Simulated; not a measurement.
Formation energy of GeAs

```
CELL_PARAMETERS angstrom
-1.82731 1.82731 2.91798
1.82731 -1.82731 2.91798
1.82731 1.82731 -2.91798
ATOMIC_POSITIONS crystal
Ge 0.99477 0.99477 0.00000
As 0.41923 0.41923 0.00000
```

The cell comes from a relaxation on PAW files under the same functional, begun from a database entry that needn't be the ground state.

Computed with an electronic-structure code; functional LDA, scalar-relativistic. Settings: a Γ-centred 16×16×16 k mesh, Fermi–Dirac smearing of 0.05 eV, no spin polarisation. Methods: LAPW: all electrons, basis error target 0.5 meV/atom; PAW: frozen-core files, cutoff 420 eV.

The elements are taken as As grey As, Ge diamond, each relaxed on PAW files under the same functional and computed by the same method as the compound; zero-point and thermal terms are left out. LDA tends to overbind the layered or molecular reference states.

The PAW files were made under PBE.

Problem. Give the formation energy by each method, with the residual pressure at this cell and the LAPW gap.

Solution. 

| method | ΔE(formation) (eV/atom) | P at this cell (GPa) | gap (eV) |
| --- | --- | --- | --- |
| LAPW | 0.026 | 0.03 | 0.00 |
| PAW | 0.026 | 0.00 | – |

Problem. Give the LAPW value for one formula unit in kJ/mol.

Solution. 0.026 eV/atom × 2 atoms × 96.485 kJ/(mol·eV) = 5.0 kJ/mol, at zero temperature and without zero-point motion.

Problem. How does the cell move when LAPW relaxes it further?

Solution. It takes no step: the LAPW pressure of 0.03 GPa and the forces already lie within the run's tolerances.

Timing: 3 timed runs behind this (inputs of 2 atoms) needed 14 s to 2 min of wall time each, on one thread of Intel Xeon 6975P-C (Granite Rapids). Launch command: `dft run input.yaml --threads 1 --pin off --max-ram 2048MiB --backend cpu --events-out ev --progress --plain --runs-dir out`. The hosts were shared, and the program was a development build.
